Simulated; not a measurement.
# The 2H-WSe2 monolayer under a gate

Wanted: Fermi level and gate voltage of the 2H-WSe2 monolayer as it is charged.

Calculated with an electronic-structure code; plane-wave DFT, PBE-D3(BJ), built-in PAW.

## (1) Starting point

The cell holds 3 atoms: 2 Se and 1 W. Cell: a = 3.320 Å, b = 3.320 Å, c = 38.440 Å, α = 90.0°, β = 90.0°, γ = 120.0°. Vacuum lies along c.

## (2) Relaxing the slab

The starting cell is a guess, so the in-plane lattice and the atoms are relaxed first, with the slab cut off from its images along the normal.

Input file input.yaml:

```yaml
crystal:
  lattice:
    - [3.32, 0.0, 0.0]
    - [-1.66, 2.8752043406, 0.0]
    - [0.0, 0.0, 38.4403479359]
  atoms:
    - { symbol: Se, position: [0.3333333333, 0.6666666667, 0.4513486722] }
    - { symbol: W, position: [0.0, 0.0, 0.5] }
    - { symbol: Se, position: [0.3333333333, 0.6666666667, 0.5486513278] }
  periodic: [true, true, false]
kpoints:
  mp_grid: { grid: [12, 12, 1] }
hamiltonian:
  xc: pbe
  dispersion: d3bj
scf:
  occupations: { method: fermi_dirac, width: 0.05 }
  convergence: { dr2_threshold: 1.0e-09 }
relax:
  f_tol: 0.004
  max_steps: 90
  cell: {}
output:
  write_potential: true
  write_density: true
  volumetric_format: npy
```

Command:

```
$ dft run input.yaml --threads 4 --pin off --max-ram 16384MiB --backend cpu --events-out ev --progress --plain --runs-dir out
```

Numbers of over 12 decimals in the logs are rounded to 6 here.

Output:

```text
Warning: relax.cell: scf.convergence.dr2_threshold = 1e-9 eV is looser than the 1.58900694139e-10 eV advised for a relaxation that steers and ends on the stress (1e-10 eV for each atom of the cell: 3, times the square of relax.cell.stress_2d_tol = 0.05 N/m over 13.7 Å (the atoms' height at the walk's start and 5 Å past either face), 3.639e-2 GPa, over a crystal's default 0.05). What an SCF threshold leaves in a stress goes as its square root, and in the free energy as the threshold itself, and one threshold admits the most on a small cell: [figures from the program's tests cut] Set scf.convergence.dr2_threshold to 1.58900694139e-10 eV or tighter. [rest of the remark cut]
Engine: dft, aarch64-unknown-linux-gnu
Pseudopotentials: kind: paw
Pseudopotential: Se, paw, valence charge 16, recommended cutoff 420 eV (normal), Se.paw
Pseudopotential: W, paw, valence charge 14, recommended cutoff 420 eV (normal), W.paw
Functional definition: PBE
  parameter kappa = 0.804
  parameter beta = 0.066725
  exchange = pbe_x(kappa = kappa, mu = beta*pi^2/3)
  correlation = pbe_c(beta = beta)
Crystal: 3 atoms, lattice volume = 366.939 Å³
Basis set: ecut = 420 eV, 7293 PW (Γ), exchange–correlation on 48×48×540 points (8 copies of the dense FFT grid, shifted against one another)
Bands: 28, of which v1, the nominal top of the filled ones, is band 23 counted from 1 (22 counted from 0)
Symmetry: 12 space group operations
Space group: P-6m2 (ITA 187), of the structure as read, at distance tolerance 7.2e-5 Å
k-points: 19 of 144 (time reversal used)
Non-local potential: Se, projectors of the file, l = 0: 2, l = 1: 2, l = 2: 3, l = 3: 1
Non-local potential: W, projectors of the file, l = 0: 3, l = 1: 2, l = 2: 2, l = 3: 1
PAW form: soft (Blöchl's): semilocal exchange-correlation on the pseudo side does not see the compensation charge
PAW one-centre angular grid: Se, 590 points (default); XC on 64 Gauss nodes
PAW one-centre angular grid: W, 590 points (default); XC on 64 Gauss nodes
Initial density: superposition of atomic densities (neutral atoms: chi_scale 0, normalization atom), corrected by the library's trained network
Initial wavefunctions: pseudopotential atomic-orbital guess
Functional: x = pbe(κ = 0.804, μ = 0.219515), c = pbe(β = 0.066725)
SCF iter   1: F=—  HF=-21325.076272 eV  |F-HF|=—  |Δ(HF+E_count)|=         —  Δρ=2.17e-3  dr2=1.67e-2  ethr=1.77e-3  ⟨swp⟩=12.5  Hψ=3328  notcnv=0
preconditioner: auto → Resta (q_TF=auto, 1.930 Å⁻¹)  ε∞=2.1  [insulator: Δε(μ)=1.081 eV  Ē_g=7.984 eV  σ=0.050 eV  W_gap=1.00  n_scr=22 (ndim 8)  ℏωp=8.2 eV  f_vac=0.802  D(μ)=0.00/eV (n_scr^D=0)  ε∞_Penn≈2.1  vacuum switching on, ρ_ref=4.6e-3 e/Å³]
SCF iter   2: F=—  HF=-21325.083624 eV  |F-HF|=—  |Δ(HF+E_count)|=   7.35e-3  Δρ=1.79e-3  dr2=3.47e-2  ethr=3.62e-5  ⟨swp⟩=3.3  Hψ=1462  notcnv=0  defer=6
SCF iter   3: F=—  HF=-21325.081248 eV  |F-HF|=—  |Δ(HF+E_count)|=   2.38e-3  Δρ=9.44e-4  dr2=3.44e-3  ethr=3.62e-5  ⟨swp⟩=2.9  Hψ=874  notcnv=0  defer=6
SCF iter   4: F=—  HF=-21325.082337 eV  |F-HF|=—  |Δ(HF+E_count)|=   1.09e-3  Δρ=1.56e-4  dr2=4.16e-5  ethr=7.47e-6  ⟨swp⟩=2.7  Hψ=800  notcnv=0  defer=6
SCF iter   5: F=—  HF=-21325.082363 eV  |F-HF|=—  |Δ(HF+E_count)|=   2.52e-5  Δρ=3.42e-5  dr2=3.25e-6  ethr=9.04e-8  ⟨swp⟩=3.9  Hψ=1134  notcnv=0  defer=6
SCF iter   6: F=—  HF=-21325.082288 eV  |F-HF|=—  |Δ(HF+E_count)|=   7.50e-5  Δρ=7.03e-6  dr2=2.75e-7  ethr=7.07e-9  ⟨swp⟩=2.9  Hψ=1059  notcnv=0  defer=6
SCF iter   7: F=—  HF=-21325.082288 eV  |F-HF|=—  |Δ(HF+E_count)|=   3.38e-8  Δρ=2.03e-6  dr2=3.23e-8  ethr=5.98e-10  ⟨swp⟩=3.5  Hψ=1174  notcnv=0  defer=6
SCF iter   8: F=—  HF=-21325.082288 eV  |F-HF|=—  |Δ(HF+E_count)|=   1.05e-8  Δρ=8.49e-7  dr2=5.53e-9  ethr=7.03e-11  ⟨swp⟩=3.3  Hψ=1125  notcnv=0  defer=6
SCF iter   9: F=—  HF=-21325.082288 eV  |F-HF|=—  |Δ(HF+E_count)|=   8.12e-9  Δρ=2.90e-7  dr2=1.03e-9  ethr=2.17e-12  ⟨swp⟩=13.2  Hψ=4073  notcnv=0
SCF iter  10: F=-21325.082288 eV  HF=-21325.082288 eV  |F-HF|=2.95e-10  |Δ(HF+E_count)|=   1.64e-9  Δρ=4.48e-8  dr2=2.52e-11  ethr=2.17e-12  ⟨swp⟩=10.4  Hψ=3078  notcnv=0
SCF 1 converged in 10 iterations: F = -21325.082288 eV  dr2 = 2.52e-11
  greatest PAW one-centre occupation: 1.000 electrons in one spin orbital (limit 2), on the Se atom at site 2 (counted from 0), in its partial waves of l = 2
relax step   1: F+E_penalty+E_count = -21325.08228758 eV  Δ(F+E_penalty+E_count) = +0.000e0 eV  max|allowed force component| = 2.618e0 eV/Å  Δτ_max = 0.0000 Å  P = -6.558 N/m  Ω = 366.939 Å³  fix = [c, alpha, beta]  reactions: c -0.000 N/m  (10 SCF iters, accepted)
Crystal: 3 atoms, lattice volume = 363.294 Å³
Basis set: ecut = 420 eV, 7245 PW (Γ), exchange–correlation on 48×48×540 points (8 copies of the dense FFT grid, shifted against one another)
Initial density: handed on by an earlier stage of this run
Initial wavefunctions: those handed on with the density
iter 1 solved again at ethr=6.56e-4 eV; its pass at ethr=3.10e-3 eV (dr2=3.02e-1 eV) is discarded
SCF iter   1: F=—  HF=-21325.706504 eV  |F-HF|=—  |Δ(HF+E_count)|=         —  Δρ=6.61e-3  dr2=3.05e-1  ethr=6.56e-4  ⟨swp⟩=1.7  Hψ=3374  notcnv=0
preconditioner: auto → Resta (q_TF=auto, 1.933 Å⁻¹)  ε∞=1.9  [insulator: Δε(μ)=1.484 eV  Ē_g=8.711 eV  σ=0.050 eV  W_gap=1.00  n_scr=22 (ndim 8)  ℏωp=8.3 eV  f_vac=0.813  D(μ)=0.00/eV (n_scr^D=0)  ε∞_Penn≈1.9  vacuum switching on, ρ_ref=5.5e-3 e/Å³]
SCF iter   2: F=—  HF=-21325.707337 eV  |F-HF|=—  |Δ(HF+E_count)|=   8.33e-4  Δρ=5.32e-3  dr2=3.45e-1  ethr=6.56e-4  ⟨swp⟩=4.1  Hψ=1059  notcnv=0
SCF iter   3: F=—  HF=-21325.659559 eV  |F-HF|=—  |Δ(HF+E_count)|=   4.78e-2  Δρ=2.08e-3  dr2=1.36e-2  ethr=6.56e-4  ⟨swp⟩=3.3  Hψ=959  notcnv=0  defer=5
SCF iter   4: F=—  HF=-21325.657556 eV  |F-HF|=—  |Δ(HF+E_count)|=   2.00e-3  Δρ=4.20e-4  dr2=3.88e-4  ethr=2.96e-5  ⟨swp⟩=3.7  Hψ=1057  notcnv=0  defer=6
SCF iter   5: F=—  HF=-21325.657627 eV  |F-HF|=—  |Δ(HF+E_count)|=   7.11e-5  Δρ=1.09e-4  dr2=2.63e-5  ethr=8.44e-7  ⟨swp⟩=3.4  Hψ=977  notcnv=0  defer=6
SCF iter   6: F=—  HF=-21325.657629 eV  |F-HF|=—  |Δ(HF+E_count)|=   1.56e-6  Δρ=1.61e-5  dr2=2.10e-6  ethr=5.71e-8  ⟨swp⟩=3.6  Hψ=1093  notcnv=0  defer=6
SCF iter   7: F=—  HF=-21325.657549 eV  |F-HF|=—  |Δ(HF+E_count)|=   8.01e-5  Δρ=5.33e-6  dr2=1.23e-7  ethr=4.56e-9  ⟨swp⟩=4.2  Hψ=1273  notcnv=0  defer=6
SCF iter   8: F=—  HF=-21325.657549 eV  |F-HF|=—  |Δ(HF+E_count)|=   1.69e-7  Δρ=1.97e-6  dr2=2.65e-8  ethr=2.68e-10  ⟨swp⟩=3.1  Hψ=1116  notcnv=0  defer=6
SCF iter   9: F=—  HF=-21325.657549 eV  |F-HF|=—  |Δ(HF+E_count)|=  9.97e-10  Δρ=5.28e-7  dr2=2.04e-9  ethr=5.75e-11  ⟨swp⟩=4.1  Hψ=1222  notcnv=0  defer=6
SCF iter  10: F=-21325.657549 eV  HF=-21325.657549 eV  |F-HF|=1.16e-10  |Δ(HF+E_count)|=   2.38e-9  Δρ=9.68e-8  dr2=7.73e-11  ethr=2.17e-12  ⟨swp⟩=12.7  Hψ=3836  notcnv=0
SCF 2 converged in 10 iterations: F = -21325.657549 eV  dr2 = 7.73e-11
relax step   2: F+E_penalty+E_count = -21325.65754916 eV  Δ(F+E_penalty+E_count) = -5.753e-1 eV  max|allowed force component| = 8.140e-2 eV/Å  Δτ_max = 0.1968 Å  P = -0.630 N/m  Ω = 363.294 Å³  energy of the carried Pulay correction = +9.079e-5 eV  fix = [c, alpha, beta]  reactions: c -0.000 N/m  (10 SCF iters, accepted)
Crystal: 3 atoms, lattice volume = 362.916 Å³
Basis set: ecut = 420 eV, 7233 PW (Γ), exchange–correlation on 48×48×540 points (8 copies of the dense FFT grid, shifted against one another)
iter 1 solved again at ethr=1.00e-7 eV; its pass at ethr=3.10e-3 eV (dr2=4.62e-5 eV) is discarded
SCF iter   1: F=—  HF=-21325.658459 eV  |F-HF|=—  |Δ(HF+E_count)|=         —  Δρ=1.10e-4  dr2=4.41e-5  ethr=1.00e-7  ⟨swp⟩=4.3  Hψ=3436  notcnv=0
preconditioner: auto → Resta (q_TF=auto, 1.934 Å⁻¹)  ε∞=1.9  [insulator: Δε(μ)=1.606 eV  Ē_g=8.777 eV  σ=0.050 eV  W_gap=1.00  n_scr=22 (ndim 8)  ℏωp=8.3 eV  f_vac=0.812  D(μ)=0.00/eV (n_scr^D=0)  ε∞_Penn≈1.9  vacuum switching on, ρ_ref=5.6e-3 e/Å³]
SCF iter   2: F=—  HF=-21325.658445 eV  |F-HF|=—  |Δ(HF+E_count)|=   1.46e-5  Δρ=5.48e-5  dr2=2.32e-5  ethr=9.58e-8  ⟨swp⟩=2.9  Hψ=794  notcnv=0
SCF iter   3: F=—  HF=-21325.658442 eV  |F-HF|=—  |Δ(HF+E_count)|=   2.56e-6  Δρ=4.17e-5  dr2=1.29e-5  ethr=5.04e-8  ⟨swp⟩=3.0  Hψ=848  notcnv=0
SCF iter   4: F=—  HF=-21325.658442 eV  |F-HF|=—  |Δ(HF+E_count)|=   3.25e-8  Δρ=1.03e-5  dr2=2.33e-7  ethr=2.81e-8  ⟨swp⟩=2.7  Hψ=706  notcnv=0
SCF iter   5: F=—  HF=-21325.658363 eV  |F-HF|=—  |Δ(HF+E_count)|=   7.98e-5  Δρ=2.11e-6  dr2=2.39e-8  ethr=5.07e-10  ⟨swp⟩=4.1  Hψ=1093  notcnv=0
SCF iter   6: F=—  HF=-21325.658363 eV  |F-HF|=—  |Δ(HF+E_count)|=   2.15e-8  Δρ=3.57e-7  dr2=1.16e-9  ethr=5.20e-11  ⟨swp⟩=3.1  Hψ=853  notcnv=0
SCF iter   7: F=-21325.658363 eV  HF=-21325.658363 eV  |F-HF|=9.93e-10  |Δ(HF+E_count)|=   2.91e-9  Δρ=1.19e-7  dr2=8.98e-11  ethr=2.17e-12  ⟨swp⟩=12.5  Hψ=3821  notcnv=0
SCF 3 converged in 7 iterations: F = -21325.658363 eV  dr2 = 8.98e-11
  greatest PAW one-centre occupation: 1.000 electrons in one spin orbital (limit 2), on the Se atom at site 0 (counted from 0), in its partial waves of l = 2
relax step   3: F+E_penalty+E_count = -21325.65836256 eV  Δ(F+E_penalty+E_count) = -8.134e-4 eV  max|allowed force component| = 2.765e-2 eV/Å  Δτ_max = 0.0037 Å  P = -0.667 N/m  Ω = 362.916 Å³  energy of the carried Pulay correction = +1.003e-4 eV  fix = [c, alpha, beta]  reactions: c -0.000 N/m  (7 SCF iters, accepted)
[...]
relax step   4: F+E_penalty+E_count = -21325.66062584 eV  Δ(F+E_penalty+E_count) = -2.263e-3 eV  max|allowed force component| = 2.963e-3 eV/Å  Δτ_max = 0.0078 Å  P = +0.041 N/m  Ω = 359.156 Å³  energy of the carried Pulay correction = +1.950e-4 eV  fix = [c, alpha, beta]  reactions: c +0.000 N/m  (8 SCF iters, accepted)
Initial wavefunctions: pseudopotential atomic-orbital guess (no wavefunctions were taken with the density)
iter 1 solved again at ethr=4.90e-7 eV; its pass at ethr=3.10e-3 eV (dr2=2.25e-4 eV) is discarded
SCF iter   1: F=—  HF=-21325.660486 eV  |F-HF|=—  |Δ(HF+E_count)|=         —  Δρ=1.43e-5  dr2=1.07e-7  ethr=4.90e-7  ⟨swp⟩=6.9  Hψ=5813  notcnv=0
eigensolver tolerance schedule: the retry pair's looser diagonalisation over-reported the residual by 2104.36 of it (diagonalisation noise at 0.50 of the residual, at the tolerance the schedule requests for it); recorded, not acted on — ethr = c·dr2/N_el stays at c = 1.0e-1
preconditioner: auto → Resta (q_TF=auto, 1.937 Å⁻¹)  ε∞=1.9  [insulator: Δε(μ)=1.652 eV  Ē_g=8.808 eV  σ=0.050 eV  W_gap=1.00  n_scr=22 (ndim 8)  ℏωp=8.3 eV  f_vac=0.811  D(μ)=0.00/eV (n_scr^D=0)  ε∞_Penn≈1.9  vacuum switching on, ρ_ref=5.6e-3 e/Å³]
SCF iter   2: F=—  HF=-21325.660391 eV  |F-HF|=—  |Δ(HF+E_count)|=   9.54e-5  Δρ=7.38e-6  dr2=4.30e-8  ethr=2.33e-10  ⟨swp⟩=5.4  Hψ=1646  notcnv=0
SCF iter   3: F=—  HF=-21325.660391 eV  |F-HF|=—  |Δ(HF+E_count)|=   3.04e-8  Δρ=3.62e-6  dr2=1.05e-7  ethr=9.35e-11  ⟨swp⟩=2.9  Hψ=1131  notcnv=0
SCF iter   4: F=—  HF=-21325.660391 eV  |F-HF|=—  |Δ(HF+E_count)|=   1.37e-8  Δρ=1.28e-6  dr2=1.44e-9  ethr=9.35e-11  ⟨swp⟩=3.0  Hψ=834  notcnv=0
SCF iter   5: F=-21325.660391 eV  HF=-21325.660391 eV  |F-HF|=5.09e-11  |Δ(HF+E_count)|=  8.99e-10  Δρ=2.65e-7  dr2=5.48e-11  ethr=2.17e-12  ⟨swp⟩=17.8  Hψ=4413  notcnv=0
SCF 5 converged in 5 iterations: F = -21325.660391 eV  dr2 = 5.48e-11
relax step   5: F+E_penalty+E_count = -21325.66039074 eV  Δ(F+E_penalty+E_count) = +2.351e-4 eV  max|allowed force component| = 3.031e-3 eV/Å  Δτ_max = 0.0000 Å  P = +0.044 N/m  Ω = 359.156 Å³  fix = [c, alpha, beta]  reactions: c +0.000 N/m  stress off target by 4.42e-2 N/m on what of the cell is left free  SCF on the basis re-selected at this cell (its energy is not comparable with the rows above)  (5 SCF iters)
basis re-selected at this cell: Δ(F+E_penalty+E_count) = +2.351e-4 eV, ΔP = +0.003 N/m vs the last step (what re-selecting the basis moved, of the pressure what is left beyond the Pulay correction that the steps carried, after the strain that the cell walked since its last selection, with what the two solves' SCF thresholds leave and, on support functions, any second-order correction that the steps lacked; it is no m [...]
SCF converged after 5 iterations
Free energy (F): -21325.660391 eV
Harris-Foulkes:  -21325.660391 eV  (|F-HF|=5.09e-11)
Internal energy: -21325.660391 eV  (E = F + TS)
E sigma→0 (E₀):  -21325.660391 eV
Fermi energy:    -4.264767 eV
--- Per-component energies (eV) ---
  E_band       = -1655.414790
  E_kinetic    = 689.002332
  E_local      = -167145.485423  (includes V_loc(G=0)·N_el)
  E_nonlocal   = -1189.940826
  E_hartree    = 83057.634491
  E_xc         = -476.197581
  E_vxc        = -436.301145  (∫ρ·V_xc dr)
  E_paw        = -12385.553709  (= ΣΔE_a)
  E_vpaw       = 312.042495  (= ΣTr[D̂ρ^β])
  E_aug_tail   = -0.001254  (compensation charges beyond the density's cutoff)
  E_ewald      = 76125.893580
  E_disp       = -1.012000  (pairwise vdW)
  E_smearing   = -0.000000  (= −TS)
  E_closure    = -0.000000  (closes the sum)
  Σ components = -21325.660391   (vs F -21325.660391, Δ=0.00e0)
--- Forces (eV/Å), atoms counted from 1 ---
  atom   1  Se     0.00000000     0.00000000    -0.00303111
  atom   2  W      0.00000000    -0.00000000    -0.00000000
  atom   3  Se     0.00000000     0.00000000     0.00303111
  max |Σ_I F_I| component: 1.39e-17 eV/Å
--- 2D stress c σ (N/m, compression-positive) ---
        0.044194      -0.000000      -0.000000
       -0.000000       0.044194      -0.000000
       -0.000000      -0.000000       0.000000
  P = ½ c Tr σ = 0.0442 N/m
--- Band table (eV; the first three rows and the last of 19) ---
  k-point 0: bands = [... 19 lower, -7.3217, -6.2216, -6.2216, -5.4855, -2.0621, -2.0621, -1.9109, -1.9109, ... 1 higher]
  k-point 1: bands = [... 19 lower, -7.2502, -6.4009, -6.2100, -5.5091, -2.3743, -2.3061, -2.0472, -1.8816, ... 1 higher]
  k-point 2: bands = [... 19 lower, -6.9670, -6.8198, -6.3935, -5.6655, -2.9778, -2.5020, -2.3531, -1.4804, ... 1 higher]
  k-point 18: bands = [... 19 lower, -8.8006, -8.3903, -7.4620, -5.0566, -3.3805, -2.2818, -1.5290, -0.0524, ... 1 higher]
  the weakly bound empty levels are not read free of the cell's end (no_gap_told)
--- Relaxed structure (4 steps of the walk, 4 accepted, 1 SCFs on fresh bases) ---
  F+E_penalty+E_count = -21325.66039074 eV   max|allowed force component| = 3.031e-3 eV/Å   (the final SCF, on the basis selected at the relaxed cell)
  cell:  # Å, volume = 359.1564 Å³
    - [3.284603, -1.964951139495045e-18, 0]
    - [-1.642301, 2.844549, 0]
    - [0, 0, 38.4403479359]
  atoms:
    - { symbol: Se, position: [0.333333, 0.666667, 0.456169] }
    - { symbol: W, position: [0, -2.8783559898885975e-17, 0.500000] }
    - { symbol: Se, position: [0.333333, 0.666667, 0.543831] }
```

Wall time 24 s (4 threads of Arm Neoverse V1, shared host); peak memory 0.71 GiB; 93 s of CPU time.

Step by step:

```csv
step,energy less that of the first step (eV),largest force component (eV/Å),volume (Å³)
1,0.0000,2.6181,366.94
2,-0.5753,0.0814,363.29
3,-0.5761,0.0276,362.92
4,-0.5783,0.0030,359.16
5*,-0.5781,0.0030,359.16
```

Relaxation steps marked * repeat the geometry before them on a plane-wave basis chosen anew for their cell, so energy and pressure can jump there.

The run keeps the 12 symmetry operations that it works with, so distortions that break them were not tested.

```csv
cell as run,before,after,change
a (Å),3.320,3.285,-1.1 %
b (Å),3.320,3.285,-1.1 %
```

The atoms that moved most (Å, along periodic axes as changes of fractional coordinates times the final cell, across vacuum about the mean position):

```csv
atom,dx,dy,dz,length
Se1,0.000,0.000,0.185,0.185
Se3,0.000,0.000,-0.185,0.185
```

The relaxed structure:

```cif
data_structure
_symmetry_space_group_name_H-M 'P 1'
_symmetry_Int_Tables_number 1
_cell_length_a 3.2846
_cell_length_b 3.2846
_cell_length_c 38.4403
_cell_angle_alpha 90.000
_cell_angle_beta 90.000
_cell_angle_gamma 120.000
_cell_volume 359.16
loop_
_atom_site_label
_atom_site_type_symbol
_atom_site_fract_x
_atom_site_fract_y
_atom_site_fract_z
_atom_site_occupancy
Se1 Se 0.33333 0.66667 0.45617 1
W2 W 0.00000 0.00000 0.50000 1
Se3 Se 0.33333 0.66667 0.54383 1
```

The lattice constant a goes from 3.320 to 3.285 Å.

(Part 1 of 3 ends here.)

[Logs are printed without paths, hosts, clocks, repeated set-up lines and the standing remarks that a program may print on its own settings, such as how far it seeks lower states.]

[Hosts, paths, dates, database ids (printed as entryN), source tags and the programs' standing remarks are cut or masked in the printed files.]

[Maps of the electrostatic potential energy from the program leave out the sawtooth potential of an applied field or a dipole correction, so their vacuum need not be flat; planar profiles and work functions include it.]
